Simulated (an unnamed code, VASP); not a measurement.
**Al16H23ClO35 (hydroxylated alpha-Al2O3(0001) with 1 of its OH changed to Cl) in two plane-wave programs**

Aim: how closely do two programs agree when they are given the same cell, functional and k mesh? The cell is taken from a series of runs on this material, whose earlier steps may have relaxed, scaled, displaced or heated it; both programs get it as it stands.

Program: the unnamed code. Level of theory: plane waves, with VASP 6.6.1 beside it; PBE with D3(BJ). Results are calculated unless marked as measured.

## 1. Starting point

The cell holds 75 atoms: 16 Al, 35 O, 1 Cl and 23 H. Its edges and angles: a = 9.580 Å, b = 9.580 Å, c = 22.300 Å, α = 90.0°, β = 90.0°, γ = 120.0°. It derives from Al2O3 (hydroxylated alpha-Al2O3(0001)). As first built, before any earlier steps moved the atoms or strained the cell (in the runner's words): corundum (0001), 2 x 2 cells, three layers of O, the outer two all OH (lattice constants typed as starting values near PBE's), lower atoms held; 1 top OH groups nearest the cell's middle replaced by Cl, eased by MACE. Vacuum lies along c.

## 2. The unnamed code: single point, PBE with D3(BJ), pair 1

The unnamed code runs on its default PAW (the set named soft_2) files.

A single point takes one fixed geometry, so differences don't come from the geometry; what else differs is listed under the comparison.

Contents of input.yaml:

```yaml
crystal:
  lattice:
    - [9.58, 0.0, 0.0]
    - [-4.79, 8.29652, 0.0]
    - [0.0, 0.0, 22.3]
  atoms:
    - { symbol: Al, position: [0.00466, 0.99967, 0.14506] }
    - { symbol: Al, position: [0.34314, 0.17268, 0.22778] }
    - { symbol: Al, position: [0.17243, 0.33447, 0.1296] }
    - { symbol: Al, position: [0.17504, 0.33399, 0.24515] }
    - { symbol: O, position: [0.16027, 0.99713, 0.08897] }
    - { symbol: O, position: [0.00684, 0.15992, 0.09075] }
    - { symbol: O, position: [0.34593, 0.35099, 0.08852] }
    - { symbol: O, position: [0.50286, 0.17475, 0.28238] }
    - { symbol: O, position: [0.33509, 0.32036, 0.28355] }
    - { symbol: O, position: [0.18545, 0.01184, 0.28236] }
    - { symbol: O, position: [0.01985, 0.33863, 0.18547] }
    - { symbol: O, position: [0.17411, 0.18055, 0.18596] }
    - { symbol: O, position: [0.32951, 0.49499, 0.18668] }
    - { symbol: Al, position: [0.0072, 0.50402, 0.14341] }
    - { symbol: Al, position: [0.32779, 0.66877, 0.22451] }
    - { symbol: Al, position: [0.18068, 0.84177, 0.1301] }
    - { symbol: Al, position: [0.17471, 0.8392, 0.2443] }
    - { symbol: O, position: [0.15963, 0.49363, 0.08782] }
    - { symbol: O, position: [0.02168, 0.67046, 0.08692] }
    - { symbol: O, position: [0.35142, 0.85359, 0.08948] }
    - { symbol: Cl, position: [0.52039, 0.67917, 0.3281] }
    - { symbol: O, position: [0.33355, 0.81962, 0.28097] }
    - { symbol: O, position: [0.18921, 0.51161, 0.28078] }
    - { symbol: O, position: [0.01933, 0.83631, 0.18681] }
    - { symbol: O, position: [0.16872, 0.68025, 0.18493] }
    - { symbol: O, position: [0.33026, 0.99416, 0.18589] }
    - { symbol: Al, position: [0.5093, 0.00478, 0.14351] }
    - { symbol: Al, position: [0.84414, 0.17258, 0.22946] }
    - { symbol: Al, position: [0.67219, 0.33892, 0.12895] }
    - { symbol: Al, position: [0.67762, 0.33373, 0.24261] }
    - { symbol: O, position: [0.66384, 0.00015, 0.08961] }
    - { symbol: O, position: [0.51036, 0.16528, 0.08959] }
    - { symbol: O, position: [0.8434, 0.354, 0.08652] }
    - { symbol: O, position: [0.00094, 0.17584, 0.28311] }
    - { symbol: O, position: [0.83704, 0.32441, 0.28271] }
    - { symbol: O, position: [0.68273, 0.01188, 0.28035] }
    - { symbol: O, position: [0.5198, 0.33802, 0.18551] }
    - { symbol: O, position: [0.67595, 0.18356, 0.1853] }
    - { symbol: O, position: [0.82993, 0.4957, 0.18414] }
    - { symbol: Al, position: [0.50269, 0.50417, 0.14446] }
    - { symbol: Al, position: [0.84085, 0.6697, 0.22826] }
    - { symbol: Al, position: [0.67546, 0.84003, 0.1284] }
    - { symbol: Al, position: [0.67741, 0.83976, 0.2438] }
    - { symbol: O, position: [0.65707, 0.49809, 0.08752] }
    - { symbol: O, position: [0.50793, 0.66727, 0.0914] }
    - { symbol: O, position: [0.84665, 0.84777, 0.08921] }
    - { symbol: O, position: [0.00256, 0.67406, 0.28295] }
    - { symbol: O, position: [0.84126, 0.82897, 0.28253] }
    - { symbol: O, position: [0.68579, 0.50543, 0.28179] }
    - { symbol: O, position: [0.51717, 0.83161, 0.18888] }
    - { symbol: O, position: [0.66911, 0.67906, 0.18868] }
    - { symbol: O, position: [0.82879, 0.99086, 0.18663] }
    - { symbol: H, position: [0.10072, 0.95211, 0.05214] }
    - { symbol: H, position: [0.02722, 0.13622, 0.05062] }
    - { symbol: H, position: [0.34563, 0.24834, 0.08789] }
    - { symbol: H, position: [0.48718, 0.21398, 0.32031] }
    - { symbol: H, position: [0.43558, 0.42286, 0.28835] }
    - { symbol: H, position: [0.22677, 0.03777, 0.32271] }
    - { symbol: H, position: [0.11226, 0.45217, 0.0489] }
    - { symbol: H, position: [0.07383, 0.66516, 0.05041] }
    - { symbol: H, position: [0.35782, 0.75476, 0.0872] }
    - { symbol: H, position: [0.43732, 0.91989, 0.28379] }
    - { symbol: H, position: [0.24023, 0.54277, 0.31988] }
    - { symbol: H, position: [0.76923, 0.09854, 0.08726] }
    - { symbol: H, position: [0.52907, 0.13152, 0.05089] }
    - { symbol: H, position: [0.85345, 0.41008, 0.04919] }
    - { symbol: H, position: [0.00383, 0.07524, 0.28483] }
    - { symbol: H, position: [0.93913, 0.42603, 0.28567] }
    - { symbol: H, position: [0.72131, 0.03752, 0.32116] }
    - { symbol: H, position: [0.59222, 0.45573, 0.05152] }
    - { symbol: H, position: [0.51641, 0.64793, 0.04939] }
    - { symbol: H, position: [0.84097, 0.74282, 0.0878] }
    - { symbol: H, position: [0.99278, 0.70858, 0.32266] }
    - { symbol: H, position: [0.7925, 0.78194, 0.32095] }
    - { symbol: H, position: [0.72192, 0.51621, 0.32281] }
kpoints:
  mp_grid: { grid: [2, 2, 1] }
hamiltonian:
  xc: pbe
  dispersion: d3bj
scf:
  occupations: { method: fermi_dirac, width: 0.025 }
output:
  forces: true
```

Launch:

```
$ dft run input.yaml --threads 4 --pin off --max-ram 8192MiB --backend cpu --events-out ev --progress --plain --runs-dir out
```

Numbers of over 12 decimals in the logs are rounded to 6 here.

The log of the run:

```text
Engine: dft, aarch64-unknown-linux-gnu
Pseudopotentials: kind: paw
Pseudopotential: Al, paw, valence charge 3, recommended cutoff 420 eV (normal), Al.paw
Pseudopotential: O, paw, valence charge 6, recommended cutoff 420 eV (normal), O.paw
Pseudopotential: Cl, paw, valence charge 7, recommended cutoff 420 eV (normal), Cl.paw
Pseudopotential: H, paw, valence charge 1, recommended cutoff 420 eV (normal), H.paw
Functional definition: PBE
  parameter kappa = 0.804
  parameter beta = 0.066725
  exchange = pbe_x(kappa = kappa, mu = beta*pi^2/3)
  correlation = pbe_c(beta = beta)
Crystal: 75 atoms, lattice volume = 1772.419 Å³
Basis set: ecut = 420 eV, 34605 PW (Γ), exchange–correlation on 144×144×300 points (8 copies of the dense FFT grid, shifted against one another)
Bands: 219, of which v1, the nominal top of the filled ones, is band 144 counted from 1 (143 counted from 0)
Symmetry: 1 space group operations
Space group: P1 (ITA 1), of the structure as read, at distance tolerance 1.2e-4 Å
k-points: 4
Non-local potential: Al, projectors of the file, l = 0: 2, l = 1: 2, l = 2: 1
Non-local potential: O, projectors of the file, l = 0: 2, l = 1: 2, l = 2: 1
Non-local potential: Cl, projectors of the file, l = 0: 2, l = 1: 2, l = 2: 2
Non-local potential: H, projectors of the file, l = 0: 2, l = 1: 1
PAW form: soft (Blöchl's): semilocal exchange-correlation on the pseudo side does not see the compensation charge
PAW one-centre angular grid: Al, 110 points (default); XC on 64 Gauss nodes
PAW one-centre angular grid: O, 110 points (default); XC on 64 Gauss nodes
PAW one-centre angular grid: Cl, 110 points (default); XC on 64 Gauss nodes
PAW one-centre angular grid: H, 110 points (default); XC on 64 Gauss nodes
Initial density: superposition of atomic densities (neutral atoms: chi_scale 0, normalization atom), corrected by the library's trained network
Initial wavefunctions: pseudopotential atomic-orbital guess
Functional: x = pbe(κ = 0.804, μ = 0.219515), c = pbe(β = 0.066725)
SCF iter   1: F=—  HF=-29975.616431 eV  |F-HF|=—  |Δ(HF+E_count)|=         —  Δρ=1.70e-3  dr2=9.17e-2  ethr=1.77e-3  ⟨swp⟩=7.2  Hψ=4403  notcnv=0  defer=200
preconditioner: auto → Resta (q_TF=auto, 2.015 Å⁻¹)  ε∞=1.9  [insulator: Δε(μ)=4.297 eV  Ē_g=15.475 eV  σ=0.025 eV  W_gap=1.00  n_scr=224 (ndim 8)  ℏωp=15.0 eV  f_vac=0.650  D(μ)=0.00/eV (n_scr^D=0)  ε∞_Penn≈1.9  vacuum switching on, ρ_ref=1.7e-2 e/Å³]
SCF iter   2: F=—  HF=-29975.595363 eV  |F-HF|=—  |Δ(HF+E_count)|=   2.11e-2  Δρ=8.86e-4  dr2=1.08e-2  ethr=3.18e-5  ⟨swp⟩=3.2  Hψ=1452  notcnv=0  defer=283
SCF iter   3: F=—  HF=-29975.597628 eV  |F-HF|=—  |Δ(HF+E_count)|=   2.27e-3  Δρ=3.80e-4  dr2=2.16e-3  ethr=3.75e-6  ⟨swp⟩=3.0  Hψ=1101  notcnv=0  defer=71
automatic band count: iteration 3 solves 166 bands in place of 219: the levels show a gap, and the empty bands left out lie too high to hold charge; the band table lists the bands solved (type scf.n_extra_bands for more)
SCF iter   4: F=—  HF=-29975.598181 eV  |F-HF|=—  |Δ(HF+E_count)|=   5.53e-4  Δρ=1.46e-4  dr2=2.59e-4  ethr=7.51e-7  ⟨swp⟩=3.2  Hψ=1257  notcnv=0  defer=71
SCF iter   5: F=—  HF=-29975.598287 eV  |F-HF|=—  |Δ(HF+E_count)|=   1.06e-4  Δρ=3.85e-5  dr2=1.91e-5  ethr=9.00e-8  ⟨swp⟩=2.8  Hψ=1274  notcnv=0  defer=71
SCF iter   6: F=—  HF=-29975.597873 eV  |F-HF|=—  |Δ(HF+E_count)|=   4.14e-4  Δρ=1.58e-5  dr2=2.91e-6  ethr=6.63e-9  ⟨swp⟩=2.0  Hψ=1212  notcnv=0  defer=71
SCF iter   7: F=—  HF=-29975.597874 eV  |F-HF|=—  |Δ(HF+E_count)|=   7.37e-7  Δρ=4.83e-6  dr2=2.26e-7  ethr=1.01e-9  ⟨swp⟩=3.0  Hψ=1125  notcnv=0  defer=71
SCF iter   8: F=-29975.597875 eV  HF=-29975.597875 eV  |F-HF|=1.24e-8  |Δ(HF+E_count)|=   9.42e-7  Δρ=1.42e-6  dr2=2.24e-8  ethr=3.47e-11  ⟨swp⟩=5.0  Hψ=2625  notcnv=0
SCF 1 converged in 8 iterations: F = -29975.597875 eV  dr2 = 2.24e-8
  greatest PAW one-centre occupation: 0.908 electrons in one spin orbital (limit 2), on the Cl atom at site 20 (counted from 0), in its partial waves of l = 0
SCF converged after 8 iterations
Free energy (F): -29975.597875 eV
Harris-Foulkes:  -29975.597875 eV  (|F-HF|=1.24e-8)
Internal energy: -29975.597875 eV  (E = F + TS)
E sigma→0 (E₀):  -29975.597875 eV
Fermi energy:    -0.126000 eV
--- Per-component energies (eV) ---
  E_band       = -2601.668587
  E_kinetic    = 7151.580212
  E_local      = -191516.769396  (includes V_loc(G=0)·N_el)
  E_nonlocal   = 1899.568479
  E_hartree    = 92708.256558
  E_xc         = -3572.351114
  E_vxc        = -4202.165318  (∫ρ·V_xc dr)
  E_paw        = -13707.784896  (= ΣΔE_a)
  E_vpaw       = -1350.455291  (= ΣTr[D̂ρ^β])
  E_aug_tail   = 0.060650  (compensation charges beyond the density's cutoff)
  E_ewald      = 77070.378273
  E_disp       = -8.536642  (pairwise vdW)
  E_smearing   = -0.000000  (= −TS)
  E_closure    = 0.000000  (closes the sum)
  Σ components = -29975.597875   (vs F -29975.597875, Δ=0.00e0)
--- Forces (eV/Å), atoms counted from 1 ---
  atom   1  Al     0.10898576     0.11732004    -0.10430628
  atom   2  Al    -0.00704680     0.00084707     0.00832143
  atom   3  Al     0.01785439    -0.11879487    -0.06929423
  atom   4  Al    -0.00281340     0.00637299    -0.00658324
  atom   5  O      0.07666354     0.05861380    -0.00237672
  atom   6  O     -0.03616004     0.07912714    -0.06815351
  atom   7  O     -0.07649942    -0.00275881    -0.00767818
  atom   8  O      0.01164115    -0.01766741     0.00334736
  atom   9  O      0.00092380    -0.02666862     0.01561450
  atom  10  O     -0.01302052     0.00674138     0.00040436
  atom  11  O     -0.00032952    -0.00296077    -0.00520486
  atom  12  O     -0.00127281     0.00860421     0.00026714
  atom  13  O     -0.00897730    -0.00884823    -0.00038922
  atom  14  Al    -0.27686969    -0.18022339    -0.28543449
  atom  15  Al    -0.01552643    -0.00364982     0.01596224
  atom  16  Al    -0.23535787    -0.00088533    -0.36819805
  atom  17  Al     0.00165047    -0.01277788    -0.01894293
  atom  18  O      0.05964171     0.10239591    -0.02824967
  atom  19  O     -0.07770512    -0.02410009    -0.11531259
  atom  20  O      0.13939838    -0.05328530     0.09159803
  atom  21  Cl    -0.00389623    -0.00052059    -0.03071057
  atom  22  O     -0.00697656    -0.01372208     0.01192647
  atom  23  O      0.02016365     0.00784082     0.01337831
  atom  24  O      0.01291984    -0.00295109    -0.00020392
[...]
atom  68  H      0.01111420     0.01361765     0.00065750
  atom  69  H     -0.00124795     0.00341353     0.00444764
  atom  70  H      0.00793337     0.01275571     0.14846125
  atom  71  H      0.04531224     0.03849488     0.13339397
  atom  72  H     -0.02879325     0.01295994    -0.03851468
  atom  73  H      0.00789275    -0.00063228    -0.00031937
  atom  74  H      0.01326680    -0.00132250     0.01299526
  atom  75  H      0.00919942    -0.00361317    -0.00014580
  max |Σ_I F_I| component: 1.34e-4 eV/Å
```

Run time: 24 s. Hardware: 4 threads of Arm Neoverse V2, shared host; peak memory 6.5 GiB.

Reading the cycles: dr2 is the Hartree energy of the density residual (eV), the measure of convergence; HF is the Harris–Foulkes estimate of the energy, which meets the free energy F at convergence.

## 3. VASP: single point, PBE with D3(BJ), pair 1

The same cell, functional, mesh and smearing now go to VASP, with its own data sets.

Lines of VASP's logs that name or quote its potential files are left out.

Contents of INCAR:

```
SYSTEM = Al16H23ClO35
PREC = Accurate
ENCUT = 520
EDIFF = 1E-06
NELM = 120
ISMEAR = -1
SIGMA = 0.025
LREAL = Auto
ALGO = Normal
GGA = PE
IVDW = 12
NBANDS = 200
LORBIT = 11
LWAVE = .FALSE.
LCHARG = .FALSE.
ISIF = 2
LASPH = .TRUE.
GGA_COMPAT = .FALSE.
EFERMI = MIDGAP
KPAR = 4
```

Contents of POSCAR:

```
Al16H23ClO35
1.0
    9.5800000000      0.0000000000      0.0000000000
   -4.7900000000      8.2965200000      0.0000000000
    0.0000000000      0.0000000000     22.3000000000
Al O Cl H
16 35 1 23
Direct
    0.0046600000      0.9996700000      0.1450600000
    0.3431400000      0.1726800000      0.2277800000
    0.1724300000      0.3344700000      0.1296000000
    0.1750400000      0.3339900000      0.2451500000
    0.0072000000      0.5040200000      0.1434100000
    0.3277900000      0.6687700000      0.2245100000
    0.1806800000      0.8417700000      0.1301000000
    0.1747100000      0.8392000000      0.2443000000
    0.5093000000      0.0047800000      0.1435100000
    0.8441400000      0.1725800000      0.2294600000
    0.6721900000      0.3389200000      0.1289500000
    0.6776200000      0.3337300000      0.2426100000
    0.5026900000      0.5041700000      0.1444600000
    0.8408500000      0.6697000000      0.2282600000
    0.6754600000      0.8400300000      0.1284000000
    0.6774100000      0.8397600000      0.2438000000
    0.1602700000      0.9971300000      0.0889700000
    0.0068400000      0.1599200000      0.0907500000
    0.3459300000      0.3509900000      0.0885200000
    0.5028600000      0.1747500000      0.2823800000
    0.3350900000      0.3203600000      0.2835500000
    0.1854500000      0.0118400000      0.2823600000
    0.0198500000      0.3386300000      0.1854700000
    0.1741100000      0.1805500000      0.1859600000
    0.3295100000      0.4949900000      0.1866800000
    0.1596300000      0.4936300000      0.0878200000
    0.0216800000      0.6704600000      0.0869200000
    0.3514200000      0.8535900000      0.0894800000
    0.3335500000      0.8196200000      0.2809700000
    0.1892100000      0.5116100000      0.2807800000
    0.0193300000      0.8363100000      0.1868100000
    0.1687200000      0.6802500000      0.1849300000
    0.3302600000      0.9941600000      0.1858900000
    0.6638400000      0.0001500000      0.0896100000
    0.5103600000      0.1652800000      0.0895900000
    0.8434000000      0.3540000000      0.0865200000
    0.0009400000      0.1758400000      0.2831100000
    0.8370400000      0.3244100000      0.2827100000
    0.6827300000      0.0118800000      0.2803500000
    0.5198000000      0.3380200000      0.1855100000
    0.6759500000      0.1835600000      0.1853000000
    0.8299300000      0.4957000000      0.1841400000
    0.6570700000      0.4980900000      0.0875200000
    0.5079300000      0.6672700000      0.0914000000
    0.8466500000      0.8477700000      0.0892100000
    0.0025600000      0.6740600000      0.2829500000
    0.8412600000      0.8289700000      0.2825300000
    0.6857900000      0.5054300000      0.2817900000
    0.5171700000      0.8316100000      0.1888800000
    0.6691100000      0.6790600000      0.1886800000
    0.8287900000      0.9908600000      0.1866300000
    0.5203900000      0.6791700000      0.3281000000
    0.1007200000      0.9521100000      0.0521400000
    0.0272200000      0.1362200000      0.0506200000
    0.3456300000      0.2483400000      0.0878900000
    0.4871800000      0.2139800000      0.3203100000
    0.4355800000      0.4228600000      0.2883500000
    0.2267700000      0.0377700000      0.3227100000
    0.1122600000      0.4521700000      0.0489000000
    0.0738300000      0.6651600000      0.0504100000
    0.3578200000      0.7547600000      0.0872000000
    0.4373200000      0.9198900000      0.2837900000
    0.2402300000      0.5427700000      0.3198800000
    0.7692300000      0.0985400000      0.0872600000
    0.5290700000      0.1315200000      0.0508900000
    0.8534500000      0.4100800000      0.0491900000
    0.0038300000      0.0752400000      0.2848300000
    0.9391300000      0.4260300000      0.2856700000
    0.7213100000      0.0375200000      0.3211600000
    0.5922200000      0.4557300000      0.0515200000
    0.5164100000      0.6479300000      0.0493900000
    0.8409700000      0.7428200000      0.0878000000
    0.9927800000      0.7085800000      0.3226600000
    0.7925000000      0.7819400000      0.3209500000
    0.7219200000      0.5162100000      0.3228100000
```

Contents of KPOINTS:

```
Automatic mesh
0
Gamma
2 2 1
0 0 0
```

Potentials, in the order of the species: Al, O, Cl and H (PBE family, release 64).

Launch:

```
$ mpirun -np 8 vasp_std
```

The log of the run:

```text
[banner, memory and clock lines left out]
running    8 mpi-ranks, on    1 nodes
[...]
|                                                                             |
|           W    W    AA    RRRRR   N    N  II  N    N   GGGG   !!!           |
|           W    W   A  A   R    R  NN   N  II  NN   N  G    G  !!!           |
|           W    W  A    A  R    R  N N  N  II  N N  N  G       !!!           |
|           W WW W  AAAAAA  RRRRR   N  N N  II  N  N N  G  GGG   !            |
|           WW  WW  A    A  R   R   N   NN  II  N   NN  G    G                |
|           W    W  A    A  R    R  N    N  II  N    N   GGGG   !!!           |
|                                                                             |
|     For optimal performance we recommend to set                             |
|       NCORE = 2 up to number-of-cores-per-socket                            |
|     NCORE specifies how many cores store one orbital (NPAR=cpu/NCORE).      |
|     This setting can greatly improve the performance of VASP for DFT.       |
|     The default, NCORE=1 might be grossly inefficient on modern             |
|     multi-core architectures or massively parallel machines. Do your        |
|     Unfortunately you need to use the default for GW and RPA                |
|     calculations (for HF NCORE is supported but not extensively tested      |
|     yet).                                                                   |
|                                                                             |

 LDA part: xc-table for (Slater+PW92), standard interpolation
 POSCAR, INCAR and KPOINTS ok, starting setup
[...]
entering main loop
       N       E                     dE             d eps       ncg     rms          rms(c)
DAV:   1     0.275310384166E+04    0.27531E+04   -0.12349E+05  1656   0.118E+03
DAV:   2    -0.514105369292E+02   -0.28045E+04   -0.26871E+04  2224   0.308E+02
DAV:   3    -0.506323818720E+03   -0.45491E+03   -0.45268E+03  1952   0.128E+02
DAV:   4    -0.518234087399E+03   -0.11910E+02   -0.11877E+02  1960   0.244E+01
[...]
DAV:  27    -0.462946019216E+03   -0.39164E-05   -0.35033E-08  1192   0.948E-04    0.296E-04
DAV:  28    -0.462946020519E+03   -0.13023E-05    0.49041E-09  1176   0.394E-04    0.193E-04
DAV:  29    -0.462946020820E+03   -0.30176E-06    0.25175E-08  1280   0.312E-04
   1 F= -.47148205E+03 E0= -.47148205E+03  d E =0.000000E+00
```

OUTCAR, selected parts (step 3):

```text
  FREE ENERGIE OF THE ION-ELECTRON SYSTEM (eV)
  ---------------------------------------------------
  free  energy   TOTEN  =      -471.4820479313 eV

  energy  without entropy=     -471.4820479313  energy(sigma->0) =     -471.48204793
```

## 4. Differences

Known differences besides the potentials themselves: the cutoff is 420 eV in the unnamed code and 520 eV in VASP (PREC = Accurate, projectors in real space). Total energies have different zeros and are not compared.

Both answers:

| quantity | unnamed code | VASP | difference |
| --- | --- | --- | --- |
| gap on the k mesh (eV) | 4.211 | 4.204 | +0.007 |

Forces on 10 of the 75 atoms, those with the largest forces and the largest differences (eV/Å; atoms numbered as in POSCAR):

| atom | unnamed code x, y, z | VASP x, y, z |
| --- | --- | --- |
| Al5 | -0.277, -0.180, -0.285 | -0.271, -0.178, -0.267 |
| Al7 | -0.235, -0.001, -0.368 | -0.236, 0.017, -0.353 |
| Al9 | 0.016, 0.261, -0.089 | 0.008, 0.260, -0.092 |
| Al13 | 0.285, -0.045, -0.051 | 0.272, -0.025, -0.046 |
| Al15 | 0.247, -0.075, -0.033 | 0.227, -0.075, -0.041 |
| O34 | -0.171, -0.192, 0.074 | -0.212, -0.249, 0.107 |
| O36 | 0.132, -0.109, -0.102 | 0.143, -0.137, -0.004 |
| H56 | -0.004, 0.008, 0.002 | -0.042, 0.033, 0.121 |
| H60 | -0.034, 0.013, 0.102 | 0.022, 0.005, -0.014 |
| H73 | 0.008, -0.001, 0.000 | -0.018, 0.021, 0.123 |

The forces differ by 48 meV/Å r.m.s., which is 62.0 % of the r.m.s. force of 0.078 eV/Å (both taken over all components). A gap on the mesh is an upper bound, since the band edges may lie between its points. Where the cell holds vacuum, a pressure given here is an average over it and none of the material.

(Part 1 of 3 ends here.)

[Lines on the potential files, build, host, timing and source positions are cut from VASP's logs without a mark.]

[Logs are printed without paths, hosts, clocks, repeated set-up lines and the standing remarks that a program may print on its own settings, such as how far it seeks lower states.]

[Hosts, paths, dates, database ids (printed as entryN), source tags and the programs' standing remarks are cut or masked in the printed files.]

[VASP runs that did not converge can be left out without a line of their own.]
